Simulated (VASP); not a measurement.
# SnTe (Fm-3m) in VASP: further runs

The runs below take SnTe through single point, relaxation of cell and atoms, with revPBE+D3(BJ), PBE+D4.

Everything below comes from runs of VASP 6.6.1. Logs are shortened: lines on timing, memory, paths and dates and some standing lists are left out, and cuts for length are marked.

**What was measured.**

From a printed reference work, textbook, for a bulk crystal of SnTe at 300 K: band gap 0.18 eV (direct).

How close the calculation comes is told below.

## 1. The cell of the first run

Symmetry: Fm-3m, No. 225, cubic system. Conventional cell: a = 6.268 Å, b = 6.268 Å, c = 6.268 Å, α = 90.00°, β = 90.00°, γ = 90.00°. Sn (site symmetry m-3m) has 6 Te at 3.13 Å within 4.1 Å. Within 4.1 Å of Te (site symmetry m-3m) lie 6 Sn at 3.13 Å.

## 2. Single point, revPBE+D3(BJ)

File INCAR:

```
PREC = Accurate
ENCUT = 500
EDIFF = 1E-6
ISMEAR = 0
SIGMA = 0.01
LREAL = False
LASPH = True
NELM = 120
ALGO = Normal
ISIF = 2
LWAVE = False
LCHARG = False
GGA = RE
IVDW = 12
NBANDS = 17
GGA_COMPAT = False
```

File KPOINTS:

```
Automatic mesh
0
Gamma
  6 6 6
```

File POSCAR:

```
SnTe
1.0
    0.0000000000      3.1338812111      3.1338812111
    3.1338812111      0.0000000000      3.1338812111
    3.1338812111      3.1338812111      0.0000000000
Sn Te
1 1
Direct
    0.0000000000      0.0000000000      0.0000000000
    0.5000000000      0.5000000000      0.5000000000
```

Potentials or basis: VASP PAW PBE potentials, release 64 (Sn_d, Te).

Run with:

```sh
$ cat potpaw_PBE.64/Sn_d/POTCAR potpaw_PBE.64/Te/POTCAR > POTCAR
$ mpirun -np 1 vasp_std > vasp.out
```

OUTCAR:

```text
PREC = Accurate
   ENCUT = 500
   EDIFF = 1E-6
   ISMEAR = 0
   LREAL = False
   LASPH = True
   NELM = 120
   ISIF = 2
   GGA = RE
   IVDW = 12
 IVDW          = 12

 ion  position               nearest neighbor table
   1  0.000  0.000  0.000-   2 3.13   2 3.13   2 3.13   2 3.13   2 3.13   2 3.13
   2  0.500  0.500  0.500-   1 3.13   1 3.13   1 3.13   1 3.13   1 3.13   1 3.13

  LATTYP: Found a face centered cubic cell.
 ALAT       =     6.2677624222

  Lattice vectors:

 A1 = (   0.0000000000,   3.1338812111,   3.1338812111)
 A2 = (   3.1338812111,   0.0000000000,   3.1338812111)
 A3 = (   3.1338812111,   3.1338812111,   0.0000000000)

Analysis of symmetry for initial positions (statically):
=====================================================================
 Subroutine PRICEL returns:
 Original cell was already a primitive cell.

 Routine SETGRP: Setting up the symmetry group for a
 face centered cubic supercell.

 Subroutine GETGRP returns: Found 48 space group operations
 (whereof 48 operations were pure point group operations)
 out of a pool of 48 trial point group operations.

The static configuration has the point symmetry O_h .

Analysis of symmetry for dynamics (positions and initial velocities):
=====================================================================
 Subroutine PRICEL returns:
 Original cell was already a primitive cell.

 Routine SETGRP: Setting up the symmetry group for a
 face centered cubic supercell.

 Subroutine GETGRP returns: Found 48 space group operations
 (whereof 48 operations were pure point group operations)
 out of a pool of 48 trial point group operations.

The dynamic configuration has the point symmetry O_h .

 Subroutine INISYM returns: Found 48 space group operations
 (whereof 48 operations are pure point group operations),
 and found     1 'primitive' translations

----------------------------------------------------------------------------------------

                                     Primitive cell

  volume of cell :      61.5570

  direct lattice vectors                    reciprocal lattice vectors
     0.000000000  3.133881211  3.133881211    -0.159546571  0.159546571  0.159546571
     3.133881211  0.000000000  3.133881211     0.159546571 -0.159546571  0.159546571
     3.133881211  3.133881211  0.000000000     0.159546571  0.159546571 -0.159546571

  length of vectors
     4.431977312  4.431977312  4.431977312     0.276342767  0.276342767  0.276342767

  position of ions in fractional coordinates (direct lattice)
[... 69 lines left out ...]
   NELM   =    120;   NELMIN=  2; NELMDL= -5     # of ELM steps
   EDIFF  = 0.1E-05   stopping-criterion for ELM
   LREAL  =      F    real-space projection
   EDIFFG = 0.1E-04   stopping-criterion for IOM
   NSW    =      0    number of steps for IOM
   IBRION =     -1    ionic relax: 0-MD 1-quasi-New 2-CG
   NFREE  =      0    steps in history (QN), initial steepest desc. (CG)
   ISIF   =      2    stress and relaxation
   ISYM   =      2    0-nonsym 1-usesym 2-fastsym
   POTIM  = 0.5000    time-step for ionic-motion
   TEBEG  =    0.0;   TEEND  =   0.0 temperature during run
   PSTRESS=    0.0 pullay stress
   NELECT =      20.0000    total number of electrons
   NUPDOWN=      -1.0000    fix difference up-down
   EMIN   =  10.00;   EMAX   =-10.00  energy-range for DOS
   EFERMI =   0.00;   METHOD = LEGACY
   ISMEAR =     0;   SIGMA  =   0.01  broadening in eV -4-tet -1-fermi 0-gaus
   EFERMI_NEDOS =   21; number of points for ismear=-14 and -15
   IALGO  =     38    algorithm
   IMIX   =      4    mixing-type and parameters
     AMIX     =   0.40;   BMIX     =  1.00
     AMIX_MAG =   1.60;   BMIX_MAG =  1.00
  volume/ion in A,a.u.               =      30.78       207.70
  Fermi-wavevector in a.u.,A,eV,Ry     =   1.125449  2.126789 17.233607  1.266634
  Thomas-Fermi vector in A             =   2.262126
   LORBIT       =      0    0 simple, 1 ext, 2 COOP (PROOUT), +10 PAW based schemes
   GGA     = RE    functional components
   LHFCALC =     F    Hartree Fock is set to
   AEXX    =    0.0000 exact exchange contribution
   IVDW    =    12    specifies the selected vdW correction
   LEPSILON=     F    determine dielectric tensor
   LRPA    =     F    only Hartree local field effects (RPA)
 non-spin polarized calculation
 Gauss-broadening in eV      SIGMA  =   0.01
  energy-cutoff  :      500.00
  volume of cell :       61.56
 maximum number of plane-waves:      1588
   NGX = 17   NGY = 17   NGZ = 17

 number of electron      20.0000011 magnetization

 Free energy of the ion-electron system (eV)
  ---------------------------------------------------
  ext. energy  EPLUGINS =         0.00000000
  ---------------------------------------------------
  free energy    TOTEN  =        -6.89204338 eV

  energy without entropy =       -6.89204338  energy(sigma->0) =       -6.89204338

 E-fermi :   7.3449     XC(G=0):  -9.5003

 val. band max:        7.2723785140   @ k =   0.5000   0.0000   0.0000
 cond. band min:       7.4044712191   @ k =   0.5000   0.0000   0.0000
 fundamental gap:      0.1320927051
 Fermi energy:         7.3449333279

 k-point     1 :       0.0000    0.0000    0.0000
  band No.  band energies     occupation
      1     -14.7383      2.00000
      2     -14.7383      2.00000
      3     -14.7330      2.00000
      4     -14.7330      2.00000
      5     -14.7330      2.00000
      6      -5.6769      2.00000
[... 297 lines left out ...]
      4     -14.7256      2.00000
      5     -14.7216      2.00000
      6      -3.9676      2.00000
[... 9 lines left out ...]
     16      17.3840      0.00000
     17      18.5020      0.00000

------------------------ aborting loop because EDIFF is reached ----------------------------------------

 Edisp (eV)   -1.53019

 E8    (eV) :    -1.1081

  FORCE on cell =-STRESS in cart. coord.  units (eV):
  Direction    XX          YY          ZZ          XY          YZ          ZX
  --------------------------------------------------------------------------------------
  -------------------------------------------------------------------------------------
  Total      -0.00962    -0.00962    -0.00962     0.00000     0.00000    -0.00000
  in kB      -0.25032    -0.25032    -0.25032     0.00000     0.00000    -0.00000
  external pressure =       -0.25 kB  Pullay stress =        0.00 kB

 VOLUME and BASIS-vectors are now :
 -----------------------------------------------------------------------------
  energy-cutoff  :      500.00
  volume of cell :       61.56
      direct lattice vectors                 reciprocal lattice vectors
     0.000000000  3.133881211  3.133881211    -0.159546571  0.159546571  0.159546571
     3.133881211  0.000000000  3.133881211     0.159546571 -0.159546571  0.159546571
     3.133881211  3.133881211  0.000000000     0.159546571  0.159546571 -0.159546571

 POSITION                                       TOTAL-FORCE (eV/Angst)
 -----------------------------------------------------------------------------------
      0.00000      0.00000      0.00000         0.000000      0.000000     -0.000000
      3.13388      3.13388      3.13388        -0.000000     -0.000000      0.000000
 -----------------------------------------------------------------------------------
    total drift:                                0.000000     -0.000000     -0.000000

  FREE ENERGIE OF THE ION-ELECTRON SYSTEM (eV)
  ---------------------------------------------------
  free  energy   TOTEN  =        -8.4222363561 eV

  energy  without entropy=       -8.4222363561  energy(sigma->0) =       -8.42223636
```

stdout:

```text
POSCAR found type information on POSCAR SnTe
 POSCAR found :  2 types and       2 ions
 scaLAPACK will be used
 -----------------------------------------------------------------------------
|                                                                             |
|                                                                             |
|     You enforced a specific xc type in the INCAR file but a different       |
|     I HOPE YOU KNOW WHAT YOU ARE DOING!                                     |
|                                                                             |
 -----------------------------------------------------------------------------

 LDA part: xc-table for (Slater+PW92), standard interpolation
 POSCAR, INCAR and KPOINTS ok, starting setup
 FFT: planning ... GRIDC
 FFT: planning ... GRID_SOFT
 FFT: planning ... GRID
 WAVECAR not read
 entering main loop
```

Wall time 11 s (1 thread of Intel Xeon 8481C, shared host); peak memory 0.19 GiB.

What came out:

* Free energy: -8.4222 eV
* Pressure: 0.0 GPa
* Band gap on the k mesh: 0.13 eV
* Dispersion energy per atom: -0.765 eV

Levels at points of the mesh, in eV from the valence-band top:
| k point | band 7 | band 8 | band 9 | band 10 | band 11 | band 12 | band 13 | band 14 |
| --- | --- | --- | --- | --- | --- | --- | --- | --- |
| (0.00, 0.00, 0.00) | -4.60 | -2.23 | -2.23 | -2.23 | 3.37 | 3.37 | 3.37 | 4.68 |
| (0.50, 0.00, 0.00) | -8.44 | -1.89 | -1.89 | 0.00 | 0.13 | 0.32 | 0.32 | 7.83 |
| (0.50, 0.50, 0.00) | -6.49 | -5.73 | -3.86 | -3.86 | 2.10 | 5.00 | 5.00 | 6.51 |

Caveat: semilocal functionals underestimate gaps, and a narrow one can read as zero; the PAW data sets were made with another functional, which shifts forces and pressure a little; spin-orbit coupling is left out, which moves the levels of the heavy elements.

## 3. Relaxation of cell and atoms, revPBE+D3(BJ)

This run uses another cell than the first one, of 31.28 Å³/atom.

File INCAR:

```
  PREC = Accurate
  ENCUT = 500
  EDIFF = 1E-7
  ISMEAR = 0
  SIGMA = 0.01
  LREAL = False
  LASPH = True
  NELM = 120
  ALGO = Normal
  ISIF = 3
  LWAVE = False
  LCHARG = False
  GGA = RE
  IVDW = 12
  IBRION = 2
  NSW = 60
  EDIFFG = -0.01
  GGA_COMPAT = False
  NELMIN = 4
```

KPOINTS is that of step 2.

File POSCAR:

```
SnTe
1.0
    0.0000000000      3.1508500000      3.1508500000
    3.1508500000      0.0000000000      3.1508500000
    3.1508500000      3.1508500000      0.0000000000
Sn Te
1 1
Direct
    0.0000000000      0.0000000000      0.0000000000
    0.5000000000      0.5000000000      0.5000000000
```

Potentials or basis: VASP PAW PBE potentials, release 64 (Sn_d, Te).

Run with:

```sh
$ cat potpaw_PBE.64/Sn_d/POTCAR potpaw_PBE.64/Te/POTCAR > POTCAR
$ mpirun -np 1 vasp_std > vasp.out
```

Wall time 44 s (1 thread of AMD EPYC (Zen 3), shared host); peak memory 0.17 GiB.

The run converged. Its results:

- Free energy: -8.4224 eV
- Relaxed volume: 30.76 Å³/atom
- Relaxed cell: a = 4.431 Å, b = 4.431 Å, c = 4.431 Å, α = 60.00°, β = 60.00°, γ = 60.00°
- Space group after relaxing (to 0.1 Å): Fm-3m (No. 225)
- Energy gained by relaxing: 1.3 meV/atom
- Ionic steps: 3
- Pressure after relaxing: 0.0 GPa
- Band gap on the k mesh: 0.13 eV
- Dispersion energy per atom: -0.766 eV

The path:
| step | energy change (eV) | largest force (eV/Å) | pressure (GPa) | volume (Å³) |
| --- | --- | --- | --- | --- |
| 1 | 0.0000 | 0.0000 | -0.79 | 62.56 |
| 2 | -0.0023 | 0.0000 | 0.27 | 61.18 |
| 3 | -0.0026 | 0.0000 | 0.01 | 61.52 |

Final structure:
```
CELL_PARAMETERS angstrom
0.00000 3.13322 3.13322
3.13322 0.00000 3.13322
3.13322 3.13322 0.00000
ATOMIC_POSITIONS crystal
Sn 0.00000 0.00000 0.00000
Te 0.50000 0.50000 0.50000
```

Levels at points of the mesh, in eV from the valence-band top:
| k point | band 7 | band 8 | band 9 | band 10 | band 11 | band 12 | band 13 | band 14 |
| --- | --- | --- | --- | --- | --- | --- | --- | --- |
| (0.00, 0.00, 0.00) | -4.60 | -2.23 | -2.23 | -2.23 | 3.37 | 3.37 | 3.37 | 4.68 |
| (0.50, 0.00, 0.00) | -8.45 | -1.89 | -1.89 | 0.00 | 0.13 | 0.32 | 0.32 | 7.83 |
| (0.50, 0.50, 0.00) | -6.49 | -5.73 | -3.86 | -3.86 | 2.09 | 5.00 | 5.00 | 6.52 |

Caveat: semilocal functionals underestimate gaps, and a narrow one can read as zero; the PAW data sets were made with another functional, which shifts forces and pressure a little; spin-orbit coupling is left out, which moves the levels of the heavy elements.

## 4. Relaxation of cell and atoms, PBE+D4

This run uses another cell than the first one, of 31.28 Å³/atom.

File INCAR:

```
PREC = Accurate
ENCUT = 500
EDIFF = 1E-7
ISMEAR = 0
SIGMA = 0.01
LREAL = False
LASPH = True
NELM = 120
ALGO = Normal
ISIF = 3
LWAVE = False
LCHARG = False
GGA = PE
IVDW = 13
IBRION = 2
NSW = 60
EDIFFG = -0.01
GGA_COMPAT = False
NELMIN = 4
```

KPOINTS is that of step 3.

POSCAR is that of step 3.

Run with:

```sh
$ cat potpaw_PBE.64/Sn_d/POTCAR potpaw_PBE.64/Te/POTCAR > POTCAR
$ mpirun -np 1 vasp_std > vasp.out
```

Run time: 13 s. Hardware: 1 thread of Intel Xeon 8481C, shared host; peak memory 0.18 GiB.

Results (log left out):

```yaml
Free_energy: -8.4232 eV
Pressure_after_relaxing: 0.0 GPa
Band_gap_on_the_k_mesh: 0.10 eV
Dispersion_energy_per_atom: -0.440 eV
```

Final structure:
```cif
data_structure
_symmetry_space_group_name_H-M 'P 1'
_symmetry_Int_Tables_number 1
_cell_length_a 4.4560
_cell_length_b 4.4560
_cell_length_c 4.4560
_cell_angle_alpha 60.000
_cell_angle_beta 60.000
_cell_angle_gamma 60.000
_cell_volume 62.56
loop_
_atom_site_label
_atom_site_type_symbol
_atom_site_fract_x
_atom_site_fract_y
_atom_site_fract_z
_atom_site_occupancy
Sn1 Sn 0.00000 0.00000 0.00000 1
Te1 Te 0.50000 0.50000 0.50000 1
```

Levels at points of the mesh, in eV from the valence-band top:
| k point | band 7 | band 8 | band 9 | band 10 | band 11 | band 12 | band 13 | band 14 |
| --- | --- | --- | --- | --- | --- | --- | --- | --- |
| (0.00, 0.00, 0.00) | -4.69 | -2.15 | -2.15 | -2.15 | 3.34 | 3.34 | 3.34 | 4.74 |
| (0.50, 0.00, 0.00) | -8.35 | -1.82 | -1.82 | 0.00 | 0.10 | 0.36 | 0.36 | 7.77 |
| (0.50, 0.50, 0.00) | -6.48 | -5.59 | -3.75 | -3.75 | 2.16 | 4.92 | 4.92 | 6.38 |

Caveat: the relaxation stopped at its first step, so nothing moved; semilocal functionals underestimate gaps, and a narrow one can read as zero; spin-orbit coupling is left out, which moves the levels of the heavy elements. A k mesh can miss the band edges.

## 5. The runs side by side

| task | level | cell | gap on the mesh (eV) | pressure (GPa) |
| --- | --- | --- | --- | --- |
| single point | revPBE+D3(BJ) | a = 4.432 Å, angles 60.0°, 2 atoms | 0.13 | 0.0 |
| relaxation of cell and atoms | revPBE+D3(BJ) | relaxed from a = 4.456 Å, angles 60.0°, 2 atoms | 0.13 | 0.0 |
| relaxation of cell and atoms | PBE+D4 | relaxed from a = 4.456 Å, angles 60.0°, 2 atoms | 0.10 | 0.0 |

Alike in all rows: potentials or basis VASP PAW PBE potentials, release 64 (Sn_d, Te); no spin polarisation; k mesh 6 × 6 × 6; cutoff (eV) 500; smearing gaussian 0.01 eV.

Caveats: semilocal functionals underestimate gaps, and a narrow one can read as zero; spin-orbit coupling is left out, which moves the levels of the heavy elements; the PAW data sets were made with another functional, which shifts forces and pressure a little (at least some runs); the relaxation stopped at its first step, so nothing moved (at least some runs).

Total energies depend on the potentials used, so only differences within one code and one set of settings carry meaning.

## 6. Against experiment

Step 2. Against the measured gap of SnTe, 0.18 eV (direct; 300 K; a printed reference work, textbook), the calculated 0.13 eV is off by -0.05 eV. Spin-orbit coupling on Sn, Te is left out. The value is that of revPBE+D3(BJ) on a finite k mesh, which can miss the band edges, without temperature or zero-point motion. Semilocal functionals fall short of measured gaps as a rule.
